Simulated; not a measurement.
# Structure optimisation: calcium, hcp

Level of theory: DFT, RPBE, plane waves (420 eV) with PAW, scalar-relativistic. (PAW data from PBE, frozen cores regenerated.)

k-point mesh 9×9×5, Fermi-Dirac smearing 0.1 eV, no spin polarisation. Cell and atoms relax.

Starting structure:

```xyz
2
Lattice="3.9516 0.0000 0.0000 -1.9758 3.4222 0.0000 0.0000 0.0000 6.4529" Properties=species:S:1:pos:R:3 pbc="T T T"
Ca    0.0000    2.2815    1.6132
Ca    1.9758    1.1407    4.8397
```

Problem. What cell does the relaxation end in?

Solution. P6_3/mmc with a = 3.976 Å, c = 6.527 Å (c/a = 1.642); 44.69 Å³ per atom against 43.63 at the start (2.4 %).

Problem. How much energy does the relaxation gain?

Solution. 1.5 meV per atom.

Path of the relaxation (the plane waves are chosen anew near the end, which can shift the energy a little):

| step | E − E(final) (meV/atom) | V (Å³/atom) | P (GPa) | max force (eV/Å) |
| --- | --- | --- | --- | --- |
| 0 | 1.46 | 43.632 | 0.41 | 0.000 |
| 1 | 0.42 | 44.140 | 0.21 | 0.000 |
| 2 | 0.06 | 44.685 | 0.01 | 0.000 |
| 3 | 0.00 | 44.685 | 0.01 | 0.000 |

Run time: the RPBE relaxation behind this (2 atoms in its input) took 4.4 s of wall time on 2 threads of AMD EPYC 7R43 (Zen 3). The host was shared, so the time is rough. The program was a development build.
